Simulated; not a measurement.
Consider a crystal of BP in space group P-6m2 (No. 187), with B on 3j and 1b; P on 3k and 1c. Recipe of this trial structure of BP: 3-connected net, two elements alternating.

All numbers below come from an electronic-structure code, DFT PBE, scalar-relativistic, plane waves, PAW. Cutoff 420 eV, Γ-centred mesh, Gaussian smearing, no spin polarisation.

Formation energies are uncorrected and refer to the elements' standard structures at the same level. The references include black phosphorus.

Question: Give the relaxed lattice parameters and positions.

Answer:

Space group P-6m2 (No. 187). a = 8.268 Å, b = 8.268 Å, c = 3.119 Å, α = 90.00°, β = 90.00°, γ = 120.00°
```json
{"atom": "B", "site": "3j", "symmetry": "mm2", "x": "0.2002", "y": "0.4004", "z": "0.0000"}
{"atom": "B", "site": "1b", "symmetry": "-6m2", "x": "0.0000", "y": "0.0000", "z": "0.5000"}
{"atom": "P", "site": "3k", "symmetry": "mm2", "x": "0.1329", "y": "0.2659", "z": "0.5000"}
{"atom": "P", "site": "1c", "symmetry": "-6m2", "x": "0.3333", "y": "0.6667", "z": "0.0000"}
```

B on a site of symmetry mm2 is surrounded by 3 P at 1.83–1.91 Å; B on a site of symmetry -6m2 is surrounded by 3 P at 1.90 Å; around P on a site of symmetry mm2 lie 3 B at 1.83–1.90 Å; around P on a site of symmetry -6m2 lie 3 B at 1.91 Å. Another local minimum with the same sites may exist.

Question: Where does its energy lie, and is it a metal?

Answer: The formation energy is +0.19 eV/atom. The gap on the 6×6×12 mesh of the 8-atom cell is 0 eV (a metal). The separate elements lie lower, so it is unstable against them.

The last run used Gaussian smearing of 0.10 eV. The reference form of P is held partly by dispersion forces, which this level lacks. A later test with randomly moved atoms came back to the same energy, though modes that don't fit the test's cell weren't probed. Another cell of BP relaxed alike, in P3_121, lies 0.43 eV/atom lower, so this cell isn't the stable form at this level.

Wall times, where recorded: PBE single point (8 atoms), 5.6 s; PBE cell relaxation (3 runs, 8 to 12 atoms), 29 s to 1.8 min each. They ran on one thread of Arm Neoverse N1 or Arm Neoverse V1. Launch command: `dft run input.yaml --threads 1 --pin off --max-ram 2560MiB --backend cpu --events-out ev --progress --plain --runs-dir out`. This isn't a like-for-like benchmark. The hosts were shared, so the times are rough. The program was a development build.
